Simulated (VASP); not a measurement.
Wanted: the native input for a VASP 6.6.1 run.

- Task: single point
- Functional: PBE
- Dispersion: D3(BJ)
- Potentials or basis: VASP PAW PBE potentials, release 64 (C, Si)
- Cutoff: 520 eV
- k mesh: 9 × 9 × 1
- Occupations: gaussian, width 0.05 eV
- Spin: no spin polarisation
- Dipole correction: yes
- Further INCAR settings: ALGO = Fast; EDIFF = 1e-06; NBANDS = 11

The structure of SiC lies in POSCAR:

```
SiC
1.0
    3.0912139997      0.0000000000      0.0000000000
   -1.5456069998      2.6770698523      0.0000000000
    0.0000000000      0.0000000000     15.5000000000
C Si
1 1
Direct
    0.3333333333      0.6666666667      0.2580645161
    0.6666666667      0.3333333333      0.2580645161
```

The cell was built by a generator and needn't be a form met in nature.

The cell isn't the ideal one: the clean substrate in the cell of the map.

One way to write it, as run:

INCAR

```
SYSTEM = SiC
  PREC = Accurate
  ENCUT = 520
  EDIFF = 1E-6
  ISMEAR = 0
  SIGMA = 0.05
  LREAL = .False.
  LASPH = .True.
  NELM = 60
  ALGO = Fast
  ISIF = 2
  LWAVE = .False.
  LCHARG = .True.
  LDIPOL = .True.
  IDIPOL = 3
  DIPOL = 0.5 0.5 0.258
  GGA = PE
  IVDW = 12
  LELF = .True.
  LVHAR = .True.
  LVACPOTAV = .True.
  NBANDS = 11
```

KPOINTS

```
regular mesh
0
Gamma
  9 9 1
  0 0 0
```

Potentials or basis: VASP PAW PBE potentials, release 64 (C, Si).

Command:

```bash
$ cat potpaw_PBE.64/C/POTCAR potpaw_PBE.64/Si/POTCAR > POTCAR
$ mpirun -np 1 vasp_std > vasp.out
```

It gave:

```yaml
Band_gap_on_the_k_mesh: 2.57 eV, direct
Dispersion_energy_per_atom: -0.122 eV
Ionisation_potential_of_the_upper_face: 5.03 eV
```

It took 14 s on 1 thread of Intel(R) Xeon(R) 6975P-C (Granite Rapids) (shared host), peak memory 0.24 GiB.
